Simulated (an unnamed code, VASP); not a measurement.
## B16N17: VASP beside the unnamed code

```
B N
1.0
    10.04000    0.00000    0.00000
    -5.02000    8.69490    0.00000
     0.00000    0.00000   13.00000
B N
16 17
Direct
  0.99967 0.99959 0.07439
  0.99965 0.24961 0.07431
  0.99972 0.49963 0.07426
  0.99973 0.74963 0.07431
  0.24974 0.99959 0.07438
  0.24973 0.24964 0.07486
  0.24974 0.49970 0.07426
  0.24974 0.74964 0.07436
  0.49973 0.99962 0.07449
  0.49978 0.24960 0.07425
  0.49978 0.49970 0.07422
  0.49973 0.74965 0.07447
  0.74971 0.99962 0.07450
  0.74972 0.24962 0.07432
  0.74973 0.49963 0.07424
  0.74972 0.74964 0.07434
  0.16633 0.08285 0.07414
  0.16632 0.33303 0.07397
  0.16640 0.58297 0.07426
  0.16640 0.83296 0.07433
  0.41640 0.08296 0.07445
  0.41653 0.33303 0.07389
  0.41640 0.58297 0.07438
  0.41640 0.83296 0.07445
  0.66639 0.08295 0.07444
  0.66640 0.33295 0.07423
  0.66640 0.58298 0.07423
  0.66639 0.83296 0.07444
  0.91638 0.08296 0.07448
  0.91638 0.33295 0.07426
  0.91639 0.58296 0.07430
  0.91638 0.83296 0.07433
  0.25428 0.25581 0.28145
```

Alike in both runs: functional PBEsol; k mesh 1 × 1 × 1; occupations fermi-dirac, width 0.02 eV; collinear spin.

The unnamed code relaxed the structure, and its values are those at the end. VASP's run is a single point on that final structure, the one shown.

|  | VASP | unnamed code |
| --- | --- | --- |
| version | VASP 6.6.1 | unnamed code |
| potentials or method | VASP PAW PBE potentials, release 64 (B, N) | scalar-relativistic, plane waves, PAW |
| plane-wave cutoff (eV) | 520 | 420 |
| valence electrons in the cell | 133 | 133 |

|  | VASP | unnamed code | unnamed code less VASP |
| --- | --- | --- | --- |
| rms of the force components (eV/Å) | 0.004 | 0.004 | 0.0000 |
| net moment per atom (μB) | 0.09 | 0.09 | 0.000 |
| size of the moment on the site where the two differ most (μB) | 1.91 | 2.58 | +0.672 |

Site moments also hang on the region over which each program counts them.

Caveats: the PAW data sets were made with another functional, which shifts forces and pressure a little (VASP). PBEsol gaps usually lie below the measured ones, often by a third to a half.

Time and hardware:

|  | VASP | unnamed code |
| --- | --- | --- |
| wall time | not given | 82 s |
| run on | 1 core | 2 threads |
| processor | Intel Xeon Platinum 8488C (Sapphire Rapids) | Intel Xeon Platinum 8488C (Sapphire Rapids) |
| launch command | `mpirun -np 1 vasp_gam > vasp.out` | `dft run input.yaml --threads 2 --pin off --max-ram 5120MiB --backend cpu --events-out ev --progress --plain --runs-dir out` |

Each time is that of a single run on a host shared with other jobs, which can slow it. The unnamed code's time covers its whole relaxation, of 8 steps. The unnamed code was a development build. These times show the scale of the cost.
